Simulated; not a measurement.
**LuSb (CsCl-type structure), explained**

Level of theory: DFT, PBE, scalar-relativistic, no spin polarisation; plane waves to 420 eV with PAW datasets, 10×10×10 k-mesh, Gaussian smearing of 0.05 eV; PAW files: the program's generated set soft_2.

This is a trial structure: such lanthanide and actinide compounds mostly take the rock-salt structure.

The relaxed structure (symmetry read at 0.01 Å). The structure is cubic, space group Pm-3m (No. 221). The conventional cell has a = 3.740 Å, b = 3.740 Å, c = 3.740 Å, α = 90.00°, β = 90.00°, γ = 90.00°. Lu (site symmetry m-3m) is surrounded by 8 Sb at 3.24 Å. Sb (site symmetry m-3m) is surrounded by 8 Lu at 3.24 Å. (Shells end 15 % past the nearest neighbour.)

Results at this level of theory:

* Volume: 26.17 Å³/atom
* Band gap: zero (metallic)
* Density of states at the Fermi level: 0.53 states/(eV·atom)
* Bader charges: Lu 1.42; Sb -1.42 e
* f electrons (orthogonalised atomic orbitals): Lu 13.99
* Formation energy from the elements (0 K, uncorrected): -0.65 eV/atom
* Bulk modulus (Birch–Murnaghan): 66 GPa
* Pressure derivative B0′: 4.2

Formal charges Lu³⁺, Sb³⁻ balance and leave closed shells on every ion, yet the run finds no gap: the anions' valence bands overlap the cations' empty bands by 1.0 eV on the mesh. A better functional would shrink the overlap, but with one this large it would likely leave a semimetal or metal.

Bader charges against formal ones: Lu +1.42 (+3), Sb −1.42 (−3). The cations give up 47 % of the formal charge; Bader charges stay under formal ones because the anions' density reaches into the cations' basins, the more so the higher the formal charge and the softer the anion.

Question: How stiff is it, in energy terms?

Answer: B0·V0 = 65.9 GPa × 26.14 Å³ = 10.74 eV/atom sets the scale: near the minimum ΔE ≈ ½ B0 V0 x², with x = V/V0 − 1, and a pressure of 0.7 GPa squeezes the volume by about 1 %. At the ends of the curve: x = −5.4 % predicts 15.6 meV/atom and the run gives 17.2; x = +10.1 % predicts 55.1 meV/atom and the run gives 46.6. Compression costs more and expansion less than the parabola says, since the crystal stiffens as it shrinks; B0′ measures that.

For elements this heavy, spin–orbit coupling would shift levels and gaps; it isn't included here. A displaced or strained copy of the relaxed cell lay 1.5 meV/atom lower, so the structure isn't a true minimum at this level, unless the mesh, which matters in a metal, makes it so.

Cost: 10 of the runs behind this (PBE single point; inputs of 2 atoms) needed 3.2 to 15 s of wall time each (median 3.3 s), on 2 threads of Arm Neoverse V1. Launch command: `dft run input.yaml --threads 2 --pin off --max-ram 2662MiB --backend cpu --events-out ev --progress --plain --runs-dir out`. The hosts were shared with other jobs. The program was a development build.
